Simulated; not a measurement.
**Cu2MoN3: rattling a relaxed structure**

The cell was found from a structure generator's guess, not taken from experiment.

These are results of DFT PBE, scalar-relativistic, plane waves, PAW, not measurements. Cutoff 420 eV; k points 12×12×4 on the computed 6-atom cell (Γ-centred); Gaussian smearing, width 0.10 eV; no spin polarisation.

The cell below (6 atoms, space group P-3m1 (No. 164)) is relaxed within its symmetry.

```cif
data_structure
_symmetry_space_group_name_H-M 'P 1'
_symmetry_Int_Tables_number 1
_cell_length_a 2.9543
_cell_length_b 2.9543
_cell_length_c 8.1240
_cell_angle_alpha 90.000
_cell_angle_beta 90.000
_cell_angle_gamma 120.000
_cell_volume 61.41
loop_
_atom_site_label
_atom_site_type_symbol
_atom_site_fract_x
_atom_site_fract_y
_atom_site_fract_z
_atom_site_occupancy
Cu1 Cu 0.33333 0.66667 0.36296 1
Cu2 Cu 0.66667 0.33333 0.63704 1
Mo1 Mo 0.00000 0.00000 0.00000 1
N1 N 0.33333 0.66667 0.85312 1
N2 N 0.66667 0.33333 0.14688 1
N3 N 0.00000 0.00000 0.50000 1
```

For the test it was strained at random (σ = 1.5 % a component), the atoms were moved at random (σ = 0.15 Å), and all was relaxed again on a coarse 12×12×4 mesh (in the run’s order of axes) with 0.20 eV smearing, with no symmetry imposed.

**Question.** What happens?

**Answer.** It doesn't return. The energy falls by 181 meV/atom on that mesh, the volume changes by 6.5 %, and the end has space group Cm (No. 8) at a loose tolerance. Relaxed again on a 12×12×4 mesh with 0.10 eV smearing, the new structure lies 181 meV/atom below the first (mesh in the axes of the run's cell; the cell below is made exact in the group named). Space group Cm (No. 8), monoclinic, a = 5.281 Å, b = 3.004 Å, c = 8.453 Å, β = 102.7°. Cu on its first site is surrounded by 4 N at 1.93–2.05 Å; Cu on its second site is surrounded by 4 N at 1.94–2.05 Å; Mo is surrounded by 3 N at 1.94–1.99 Å, 2 N at 2.16 Å and 1 N at 2.32 Å; N on its first site has 1 Cu at 1.94 Å, 1 Mo at 1.94 Å and 2 Mo at 2.16 Å; 2 more sites not described.

```cif
data_structure
_symmetry_space_group_name_H-M 'Cm'
_symmetry_Int_Tables_number 8
_cell_length_a 5.2807
_cell_length_b 3.0037
_cell_length_c 8.4533
_cell_angle_alpha 90.000
_cell_angle_beta 102.705
_cell_angle_gamma 90.000
_cell_volume 130.80
loop_
_atom_site_label
_atom_site_type_symbol
_atom_site_symmetry_multiplicity
_atom_site_Wyckoff_symbol
_atom_site_fract_x
_atom_site_fract_y
_atom_site_fract_z
_atom_site_occupancy
Cu1 Cu 2 a 0.21488 0.00000 0.62693 1
Cu2 Cu 2 a 0.79243 0.00000 0.37265 1
Mo1 Mo 2 a 0.96894 0.00000 0.00050 1
N1 N 2 a 0.71995 0.00000 0.13807 1
N2 N 2 a 0.30195 0.00000 0.86128 1
N3 N 2 a 0.00511 0.50000 0.50058 1
```

Wall time of the runs with 6 atoms in the input, where recorded: PBE single point, 3.2 s on 4 threads; PBE cell relaxation (3 runs), 51 s to 9.3 min each on 1 to 4 threads. They ran on Arm Neoverse V1. Launch command of the longest: `dft run input.yaml --threads 4 --pin off --max-ram 10240MiB --backend cpu --events-out ev --progress --plain --runs-dir out`. This isn't a like-for-like benchmark. The hosts were shared with other jobs. The program was a development build.
